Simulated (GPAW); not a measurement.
CuO: relaxation of cell and atoms with LDA

The system is CuO.

```
CELL_PARAMETERS angstrom
0.00000 2.32725 2.32725
2.32725 0.00000 2.32725
2.32725 2.32725 0.00000
ATOMIC_POSITIONS crystal
Cu 0.00000 0.00000 0.00000
O 0.25000 0.25000 0.25000
```

Measurements of this composition are mostly on another form, of space group No. 15.

* Program: GPAW 26.7.0
* Task: relaxation of cell and atoms
* Functional: LDA
* Potentials or basis: the program's PAW data sets (release 1.2.1) made for this functional
* Cutoff: 800 eV
* Basis: pw
* k mesh: 10 × 10 × 10
* Occupations: fermi-dirac, width 0.05 eV
* Spin: no spin polarisation
* Maxiter: 150
* Optimizer: BFGS
* Fmax: 0.02 eV/Å
* Max steps: 60
* Convergence: density=1e-05 forces=0.0001

The relaxed volume is 10.70 Å³/atom. The relaxed cell is a = 3.116 Å, b = 3.116 Å, c = 3.116 Å, α = 60.00°, β = 60.00°, γ = 60.00°, the space group after relaxing (to 0.05 Å) is F-43m (No. 216) and the energy gained by relaxing is 132.0 meV/atom. The ionic steps are 5, the pressure after relaxing is -0.1 GPa and the band gap on the k mesh is none (metal or under the smearing width).

The path:
| step | energy change (eV) | largest force (eV/Å) | pressure (GPa) | volume (Å³) |
| --- | --- | --- | --- | --- |
| 1 | 0.0000 | 0.0000 | -20.02 | 25.21 |
| 2 | -0.0945 | 0.0000 | -17.21 | 24.37 |
| 3 | -0.2453 | 0.0000 | 6.90 | 20.64 |
| 4 | -0.2639 | 0.0000 | -1.16 | 21.53 |
| 5 | -0.2639 | 0.0000 | -0.05 | 21.40 |

Final structure:
```
CELL_PARAMETERS angstrom
0.00000 2.20349 2.20349
2.20349 0.00000 2.20349
2.20349 2.20349 0.00000
ATOMIC_POSITIONS crystal
Cu 0.00000 0.00000 0.00000
O 0.25000 0.25000 0.25000
```

Levels at points of the mesh, in eV from the Fermi level:
| k point | band 5 | band 6 | band 7 | band 8 | band 9 | band 10 | band 11 | band 12 | band 13 | band 14 |
| --- | --- | --- | --- | --- | --- | --- | --- | --- | --- | --- |
| (0.00, 0.00, 0.00) | -2.27 | -2.27 | 0.90 | 0.90 | 0.90 | 1.08 | 14.65 | 14.65 | 14.65 | 21.51 |
| (0.50, 0.50, 0.00) | -2.61 | -1.99 | -1.54 | -1.30 | -1.30 | 5.87 | 10.59 | 11.53 | 15.32 | 15.32 |
| (0.50, 0.50, 0.50) | -2.14 | -2.14 | -2.01 | -0.03 | -0.03 | 6.35 | 8.13 | 14.25 | 14.25 | 18.47 |

Wall time 100 s on 1 thread of Arm Neoverse V2, with other jobs on the host, peak memory 0.23 GiB.

Caveat: with this Cu data set, volumes or pressures lay over 1.5 % or 2 GPa off other programs in two to four cells of ten; the real-space grid changes only in steps as the cell moves; the volume moved by over 15 % at a fixed basis, so the end points are rough; an odd number of electrons without spin polarisation forces a metal; a magnetic or distorted state may lie lower; the run has no spin polarisation; semilocal functionals often make such compounds metallic where correlation or magnetic order opens a gap, which also shifts bond lengths. With open d or f shells a metallic result of LDA can be an artefact of self-interaction; +U or a hybrid may open a gap.
